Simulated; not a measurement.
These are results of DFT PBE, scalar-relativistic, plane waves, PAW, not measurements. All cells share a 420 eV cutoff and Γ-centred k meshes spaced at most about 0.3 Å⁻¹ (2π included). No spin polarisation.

Each guess is relaxed in cell and atoms at zero pressure, on a coarse mesh first where it starts far from rest and then on a converged one. The steps can't lower the symmetry of the start, but it can rise. Energies are static (0 K, no zero-point motion).

Two unrelaxed guesses for Be₂ZnTe₃:

A.

```
CELL_PARAMETERS angstrom
3.95901 0.00000 0.00000
-1.97950 3.42860 0.00000
0.00000 0.00000 19.57427
ATOMIC_POSITIONS crystal
Be 0.66667 0.33333 0.16681
Be 0.66667 0.33333 0.83348
Be 0.33333 0.66667 0.33348
Be 0.33333 0.66667 0.66681
Zn 0.66667 0.33333 0.50014
Zn 0.33333 0.66667 0.00014
Te 0.66667 0.33333 0.29152
Te 0.66667 0.33333 0.62486
Te 0.66667 0.33333 0.95819
Te 0.33333 0.66667 0.12486
Te 0.33333 0.66667 0.45819
Te 0.33333 0.66667 0.79152
```

B.

```
CELL_PARAMETERS angstrom
-1.98558 1.98558 8.42411
1.98558 -1.98558 8.42411
1.98558 1.98558 -8.42411
ATOMIC_POSITIONS crystal
Be 0.66667 0.66667 0.00000
Be 0.33333 0.33333 0.00000
Zn 0.00000 0.00000 0.00000
Te 0.58333 0.08333 0.50000
Te 0.25000 0.75000 0.50000
Te 0.91667 0.41667 0.50000
```

**Question.** Where do they end, and which end is lower?

**Answer.** B ends lower, by 16 meV/atom. A: P6_3mc at 22.1 Å³/atom → P6_3mc at 24.9 Å³/atom; B: I-4m2 at 22.1 Å³/atom → I-4m2 at 24.8 Å³/atom. Counting Te atoms around Be and Zn (those within 1.25 times the shortest such distance or 1.15 times the sum of covalent radii, 1.27 where that leaves under three), the end of A and the end of B both have Be 4, Zn 4. End of A. Conventional cell: a = 4.110 Å, c = 20.424 Å. Around Be on its first site lie 4 Te at 2.47–2.50 Å; around Zn lie 4 Te at 2.60–2.65 Å; Te on its first site has 4 Be at 2.47–2.50 Å; 3 more sites not described. End of B. Conventional cell: a = 4.112 Å, c = 17.633 Å. Be has 4 Te at 2.47–2.48 Å; Zn is surrounded by 4 Te at 2.64 Å; around Te on a site of symmetry 2mm lie 2 Be at 2.47 Å and 2 Zn at 2.64 Å; 1 more site not described.

Ends held by symmetry can be saddle points. These runs have no spin–orbit coupling, which can matter for Te.
